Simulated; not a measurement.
Computed with an electronic-structure code, DFT PBE, scalar-relativistic, plane waves, PAW. Settings: cutoff 420 eV, Γ-centred meshes spaced at most about 0.3 Å⁻¹ (2π included), Gaussian smearing. No spin polarisation.

All energies are static (0 K, no zero-point motion).

Two relaxed structures of Zn2SeS:

A. Space group I-42d (No. 122), tetragonal, a = 5.588 Å, c = 11.164 Å. Zn has 2 S at 2.37 Å and 2 Se at 2.47 Å; around Se lie 4 Zn at 2.47 Å; S is surrounded by 4 Zn at 2.37 Å.

B. Space group P-4m2 (No. 115), tetragonal, a = 3.950 Å, c = 5.587 Å. Around Zn lie 2 S at 2.38 Å and 2 Se at 2.46 Å; Se is surrounded by 4 Zn at 2.46 Å; S is surrounded by 4 Zn at 2.38 Å.

Problem. Which would you expect to be lower, and how large is the difference?

Solution. A is lower, by 4 meV/atom. A has Se and S ordered on zinc blende sites, space group I-42d (No. 122), 21.8 Å³/atom and a gap of 1.54 eV on its mesh; B has Se and S ordered on zinc blende sites, space group P-4m2 (No. 115), 21.8 Å³/atom and a gap of 1.48 eV. Origin: A, invented; B, reached from a Materials Project cell. Shaken at random and relaxed again, B came back. Checks on B: phonons real on a 2×2×1 q mesh, imaginary between its points (to 16i cm⁻¹, which can come from the interpolation).

Kohn–Sham gaps at this level usually fall short of measured ones. Cells without such a test can be saddle points.
